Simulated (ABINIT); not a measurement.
# Si3S (P31m) in ABINIT: a series of runs

One crystal, Si3S, is run at these levels: PBE; tasks: single point.

Program: ABINIT 10.8.3 (patched build). These are calculated values, not measurements. Logs are shortened: lines on timing, memory, paths and dates and some standing lists are left out, and cuts for length are marked. The log counts tension as positive stress, the text compression.

## 1. Starting point

Symmetry: P31m, No. 157, trigonal system. The conventional cell has a = 3.782 Å, b = 3.782 Å, c = 6.195 Å, α = 90.00°, β = 90.00°, γ = 120.00°. Si (site symmetry m) has 1 S at 1.92 Å and 2 Si at 2.09 Å as nearest neighbours. S (site symmetry 3m) has 3 Si at 1.92 Å as nearest neighbours.

The cell was built by a generator and needn't be a form met in nature.

## 2. Single point, PBE

run.abi reads:

```
# Pseudopotentials
pp_dirpath "./"
pseudos "Si.GGA_PBE-JTH.xml, S.GGA_PBE-JTH.xml"

# Structure
acell 3*1.0 Angstrom
rprim
     3.7817031500     0.0000000000     0.0000000000
    -1.8908515800     3.2750510000     0.0000000000
     0.0000000000     0.0000000000     6.1945718800
ntypat 2
znucl 14 16
natom 4
typat 1 1 1 2
xred
     0.3186794300     0.0000000000     0.6373158700
     0.0000000000     0.3186794300     0.6373158700
     0.6813205700     0.6813205700     0.6373158700
     0.0000000000     0.0000000000     0.8783203800

# Plane-wave basis
ecut 20.0
pawecutdg 40.0
pawxcdev 0

# k points
kptopt 1
ngkpt 6 6 4
nshiftk 1
shiftk 0.0 0.0 0.0

# Exchange and correlation
ixc 11

# Bands and occupations
nband 13
occopt 3
tsmear 0.00183747

# SCF cycle
nstep 100
tolvrs 1.0e-9

# Output
iomode 3
prtwf 0
prtden 0
prteig 0
prtebands 0
```

Potentials or basis: JTH PAW PBE v2.0.

Command:

```
$ abinit run.abi > log 2>&1
```

run.abo:

```text
.Version 10.8.3 of ABINIT
 Symmetries : space group P3 1 m (#157); Bravais hP (primitive hexag.)
================================================================================
 Values of the parameters that define the memory need of the present run
     intxc =       0    ionmov =       0      iscf =      17    lmnmax =       8
     lnmax =       4     mgfft =      48  mpssoang =       2    mqgrid =    3333
     natom =       4  nloc_mem =       2    nspden =       1   nspinor =       1
    nsppol =       1      nsym =       6    n1xccc =       1    ntypat =       2
    occopt =       3   xclevel =       2
       mpw =        2232          nfft =       43200          nkpt =          24
 PAW method is used; the additional fine FFT grid is defined by:
   mgfftf=        72    nfftf =    145800
================================================================================
================================================================================

--------------------------------------------------------------------------------
------------- Echo of variables that govern the present computation ------------
--------------------------------------------------------------------------------
 -outvars: echo values of preprocessed input variables --------
            acell      1.8897261259E+00  1.8897261259E+00  1.8897261259E+00 Bohr
              amu      2.80855000E+01  3.20660000E+01
             ecut      2.00000000E+01 Hartree
              ixc          11
         kptrlatt        6    0    0      0    6    0      0    0    4
          kptrlen      4.28782995E+01
            natom           4
            nband          13
            ngfft          30      30      48
          ngfftdg          45      45      72
             nkpt          24
            nstep         100
             nsym           6
           ntypat           2
           occopt           3
        pawecutdg      4.00000000E+01 Hartree
         pawxcdev           0
           prtden           0
        prtebands           0
           prteig           0
            prtwf           0
            rprim      3.7817031500E+00  0.0000000000E+00  0.0000000000E+00
                      -1.8908515800E+00  3.2750510000E+00  0.0000000000E+00
                       0.0000000000E+00  0.0000000000E+00  6.1945718800E+00
          spgroup         157
           tolvrs      1.00000000E-09
           tsmear      1.83747000E-03 Hartree
            typat      1  1  1  2
           useylm           1
           xangst      1.2051510043E+00  0.0000000000E+00  3.9478989670E+00
                      -6.0257550373E-01  1.0436913859E+00  3.9478989670E+00
                       1.2882760695E+00  2.2313596141E+00  3.9478989670E+00
                       0.0000000000E+00  0.0000000000E+00  5.4408187276E+00
[... 167 lines left out ...]
    4      0.00000000000000    -0.00000000000000     0.26020509286346
 frms,max,avg= 1.1088297E-01 2.6020509E-01   0.000E+00  0.000E+00 -5.920E-05 h/b

 cartesian forces (eV/Angstrom) at end:
    1      7.10448815674592     0.00000001084638    -4.46009461732743
    2     -3.55224407837296     6.15266721445455    -4.46009461732743
    3     -3.55224407837296    -6.15266722530092    -4.46009461732743
    4      0.00000000000000    -0.00000000000000    13.38028385198230
 frms,max,avg= 5.7018315E+00 1.3380284E+01   0.000E+00  0.000E+00 -3.044E-03 e/A
 length scales=  1.889726125908  1.889726125908  1.889726125908 bohr
              =  1.000000000000  1.000000000000  1.000000000000 angstroms
 Fermi (or HOMO) energy (hartree) =   0.23938   Average Vxc (hartree)=  -0.31900
 Eigenvalues (hartree) for nkpt=  24  k points:
 kpt#   1, nband= 13, wtk=  0.00694, kpt=  0.0000  0.0000  0.0000 (reduced coord)
  -0.49799   -0.23351   -0.06278   -0.04571   -0.04571    0.03779    0.09793    0.10962
   0.10962    0.28888    0.29728    0.29728    0.33360
      occupation numbers for kpt#   1
   2.00000    2.00000    2.00000    2.00000    2.00000    2.00000    2.00000    2.00000
   2.00000    0.00000    0.00000    0.00000    0.00000
 prteigrs : prtvol=0 or 1, do not print more k-points.

--- !EnergyTerms
iteration_state     : {dtset: 1, }
comment             : Components of total free energy in Hartree
kinetic             :  1.07700466145624E+01
hartree             :  1.10870442023782E+01
xc                  : -1.15155221061719E+01
Ewald energy        : -1.20360289141760E+01
psp_core            :  6.06035390576457E-01
local_psp           : -2.87923317331598E+01
PAW spherical_terms :  7.91257805233630E+00
internal            : -2.19681784936544E+01
'-kT*entropy'       : -1.97240160280878E-04
total_energy        : -2.19683757338146E+01
total_energy_eV     : -5.97789957289666E+02
...

--- !EnergyTermsDC
iteration_state     : {dtset: 1, }
comment             : '"Double-counting" decomposition of free energy'
band_energy         : -1.09115735047226E+00
Ewald energy        : -1.20360289141760E+01
psp_core            :  6.06035390576457E-01
xc_dc               : -1.28570573582828E+01
PAW spherical_terms :  3.41003277243232E+00
internal            : -2.19681754599223E+01
'-kT*entropy'       : -1.97240160280878E-04
total_energy_dc     : -2.19683727000826E+01
total_energy_dc_eV  : -5.97789874737611E+02
...

--- !EnergyTermsWithPAWCore
iteration_state     : {dtset: 1, }
comment             : 'Components of total free energy, including PAW core contributions'
Total energy        : -1.26898851518749E+03
Total energy DC     : -1.26898851215376E+03
Total energy (eV)   : -3.45309366284808E+04
Total energy DC (eV): -3.45309365459288E+04
...

 Cartesian components of stress tensor (hartree/bohr^3)
  sigma(1 1)= -2.38454428E-03  sigma(3 2)=  0.00000000E+00
  sigma(2 2)= -2.38454428E-03  sigma(3 1)=  0.00000000E+00
  sigma(3 3)= -1.40485987E-03  sigma(2 1)= -1.85341975E-12

-Cartesian components of stress tensor (GPa)         [Pressure=  6.0548E+01 GPa]
- sigma(1 1)= -7.01557149E+01  sigma(3 2)=  0.00000000E+00
- sigma(2 2)= -7.01557149E+01  sigma(3 1)=  0.00000000E+00
- sigma(3 3)= -4.13324043E+01  sigma(2 1)= -5.45294916E-08

== END DATASET(S) ==============================================================
================================================================================

 -outvars: echo values of variables after computation  --------
            acell      1.8897261259E+00  1.8897261259E+00  1.8897261259E+00 Bohr
           etotal     -2.1968372700E+01
            fcart      1.3816029772E-01  2.1092847837E-10 -8.6735030954E-02
                      -6.9080148860E-02  1.1965032742E-01 -8.6735030954E-02
                      -6.9080148860E-02 -1.1965032763E-01 -8.6735030954E-02
                       3.6171295694E-27 -3.4694469666E-18  2.6020509286E-01
            rprim      3.7817031500E+00  0.0000000000E+00  0.0000000000E+00
                      -1.8908515800E+00  3.2750510000E+00  0.0000000000E+00
                       0.0000000000E+00  0.0000000000E+00  6.1945718800E+00
           strten     -2.3845442837E-03 -2.3845442818E-03 -1.4048598685E-03
                       0.0000000000E+00  0.0000000000E+00 -1.8534197470E-12
           xangst      1.2051510043E+00  0.0000000000E+00  3.9478989670E+00
                      -6.0257550373E-01  1.0436913859E+00  3.9478989670E+00
                       1.2882760695E+00  2.2313596141E+00  3.9478989670E+00
                       0.0000000000E+00  0.0000000000E+00  5.4408187276E+00
             xred      3.1867943000E-01  0.0000000000E+00  6.3731587000E-01
                       3.6000026391E-17  3.1867943000E-01  6.3731587000E-01
                       6.8132057000E-01  6.8132057000E-01  6.3731587000E-01
                       0.0000000000E+00  0.0000000000E+00  8.7832038000E-01
 Calculation completed.
```

It took 33 s on 1 thread of Arm Neoverse V2, shared host; peak memory 0.12 GiB.

What came out:

```
Free energy            : -597.7899 eV
Pressure               : 60.5 GPa
Largest force          : 13.380 eV/Å
Band gap on the k mesh : none (metal or under the smearing width)
```

Forces on the atoms (eV/Å):
```
Si   7.104  0.000 -4.460
Si  -3.552  6.153 -4.460
Si  -3.552 -6.153 -4.460
S    0.000  0.000 13.380
```

Caveat: the pressure on the cell as given is tens of GPa; this functional lacks dispersion, which binds the layers, so the pressure and a relaxed spacing across them are unreliable; forces of over 1 eV/Å show positions far from the minimum, so gaps and moduli don't describe the material at rest; the atomic spheres overlap.

## 3. Single point, PBE

Changes to run.abi since step 2:

```diff
@@ -1,6 +1,4 @@
-# Pseudopotentials
 pp_dirpath "./"
-pseudos "Si.GGA_PBE-JTH.xml, S.GGA_PBE-JTH.xml"
+pseudos "Si.upf, S.upf"
 
-# Structure
 acell 3*1.0 Angstrom
@@ -20,8 +18,4 @@
 
-# Plane-wave basis
-ecut 20.0
-pawecutdg 40.0
-pawxcdev 0
+ecut 544.227725 eV
 
-# k points
 kptopt 1
@@ -31,6 +25,4 @@
 
-# Exchange and correlation
 ixc 11
 
-# Bands and occupations
 nband 13
@@ -39,7 +31,5 @@
 
-# SCF cycle
 nstep 100
-tolvrs 1.0e-9
+tolvrs 1.0e-10
 
-# Output
 iomode 3
@@ -49 +39,2 @@
 prtebands 0
+enunit 2
```

Potentials or basis: PseudoDojo NC SR PBE v0.4.1 standard.

Command:

```
$ abinit run.abi > log 2>&1
```

Run time: 24 s. Hardware: 1 thread of Arm Neoverse V2, shared host; peak memory 0.07 GiB.

The run converged. Its results:

- Free energy: -637.1377 eV
- Pressure: 60.8 GPa
- Largest force: 13.634 eV/Å
- Band gap on the k mesh: none (metal or under the smearing width)
- Valence electrons inside the program's atomic spheres: Si 2.35; S 4.35

Forces on the atoms (eV/Å):
```
Si   7.193  0.000 -4.545
Si  -3.596  6.229 -4.545
Si  -3.596 -6.229 -4.545
S    0.000  0.000 13.634
```

Stress tensor (GPa, compression positive):
```
70.22  0.00  0.00
 0.00 70.22  0.00
 0.00  0.00 42.06
```

Levels at points of the mesh, in eV from the Fermi level:
| k point | band 7 | band 8 | band 9 | band 10 | band 11 | band 12 |
| --- | --- | --- | --- | --- | --- | --- |
| (0.00, 0.00, 0.00) | -3.83 | -3.52 | -3.52 | 1.33 | 1.58 | 1.58 |
| (0.50, 0.00, 0.00) | -4.65 | -2.33 | 0.06 | 0.95 | 2.78 | 3.53 |
| (0.00, 0.00, 0.50) | -3.83 | -3.52 | -3.52 | -0.02 | 1.53 | 1.53 |
| (0.50, 0.00, 0.50) | -4.41 | -2.37 | 0.61 | 0.73 | 2.82 | 2.98 |

Caveat: the pressure on the cell as given is tens of GPa; this functional lacks dispersion, which binds the layers, so the pressure and a relaxed spacing across them are unreliable; forces of over 1 eV/Å show positions far from the minimum, so gaps and moduli don't describe the material at rest.
